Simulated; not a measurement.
**From a trial cell to the properties of CsCl-type TlBr**

**The experiment.** The Crystallography Open Database holds a cell as deposited of cubic TlBr (space group Pm-3m), temperature not stated (1963): a = 3.980 Å, 31.52 Å³/atom.

The computed numbers are results of r²SCAN, scalar-relativistic (no spin polarisation) in a plane-wave PAW code at 500 eV, 6×6×6 k-mesh, Gaussian smearing of 0.05 eV. The datasets are the program's generated set soft_2.

The start was a prototype's sites filled with these elements; the Crystallography Open Database holds the compound in this structure.

Starting cell, 0 % over the database's volume:

```xyz
2
Lattice="3.9832 0.0000 0.0000 0.0000 3.9832 0.0000 0.0000 0.0000 3.9832" Properties=species:S:1:pos:R:3 pbc="T T T"
Tl    0.0000    0.0000    0.0000
Br    1.9916    1.9916    1.9916
```

The runs in order:

```csv
run,level,k-mesh,kind,V (Å³/atom),P (GPa),E − E(final) (meV/atom),gap on the mesh (eV)
1,"PBE, 420 eV",6×6×6,fixed cell,31.60,1.2,–,1.86
2,"PBE, 420 eV",6×6×6,fixed cell,31.85,1.0,–,1.88
3,"PBE, 420 eV",6×6×6,fixed cell,33.27,0.0,–,1.99
4,r²SCAN,6×6×6,fixed cell,33.27,-0.9,4.0,2.43
5,r²SCAN,6×6×6,fixed cell,33.07,-0.8,2.9,2.41
6,r²SCAN,6×6×6,fixed cell,31.91,0.0,0.0,2.33
```

Cell and atoms are those of this level's equilibrium.

The final structure (symmetry read at 0.01 Å). The structure is cubic, space group Pm-3m (No. 221). Conventional cell: a = 3.996 Å, b = 3.996 Å, c = 3.996 Å, α = 90.00°, β = 90.00°, γ = 90.00°. Around Tl (site symmetry m-3m) lie 8 Br at 3.46 Å. Br (site symmetry m-3m) is surrounded by 8 Tl at 3.46 Å. (Shells end 15 % past the nearest neighbour.)

```csv
atom,site,symmetry,x,y,z
Tl,1a,m-3m,0.0000,0.0000,0.0000
Br,1b,m-3m,0.5000,0.5000,0.5000
```

- At the final geometry the gap, band path included, is 2.33 eV.
- The equation of state gives B0 = 25 GPa and B0′ = 5.1.
- The elastic tensor is positive definite (smallest eigenvalue 8.6 GPa).
- Against the elements' standard states, run alike and uncorrected, the formation energy is -0.97 eV/atom.

**What lies behind the numbers.**

Within 0.6 eV of the edges the projected states are 75 % Br 4p at the top of the valence band and 86 % Tl 6p at the bottom of the conduction band. Crossing the gap moves an electron from the anion's filled p shell to the metal's empty orbitals, as in polar semiconductors.

Shannon's ionic radii give a check on the bond lengths: Tl⁺ with 8 neighbours 1.59 Å + Br⁻ 1.96 Å (six-fold value) = 3.55 Å against a computed mean of 3.46 Å. Sums and bonds agree within 3 %, so ion sizes set the bond lengths.

Bader charges against formal ones: Tl +0.69 (+1), Br −0.69 (−1). The cations give up 69 % of the formal charge; Bader charges stay under formal ones because the anions' density reaches into the cations' basins.

**Against experiment.** r²SCAN gives 3.996 Å and 31.91 Å³/atom, +1.2 % in volume (+0.4 % in length) from the database's cell. The static lattice lacks zero-point motion and thermal expansion, roughly 1.6 to 4.0 % in volume at 300 K (room temperature assumed) by Grüneisen's rule, γ·3k_BT/(B0·V0) with γ of 1 to 2.5, so this level's own overestimate is larger than the figure, nearer 3 to 5 %.

Semilocal functionals underestimate band gaps, commonly by a third or more. For elements this heavy, spin–orbit coupling would shift levels and gaps; it isn't included here.

Wall times with 2 atoms in the input, where recorded: PBE single point (3 runs), 0.46 to 0.83 s each; r2SCAN single point (9 runs), 0.8 to 4.6 s each; r2SCAN elastic-constant run, 6.2 s. They ran on 4 threads of Intel Xeon Platinum 8488C (Sapphire Rapids). Launch command: `dft run input.yaml --threads 4 --pin off --max-ram 7168MiB --backend cpu --events-out ev --progress --plain --runs-dir out`. Each time covers all that its run computed. The hosts were shared, and the program was a development build.
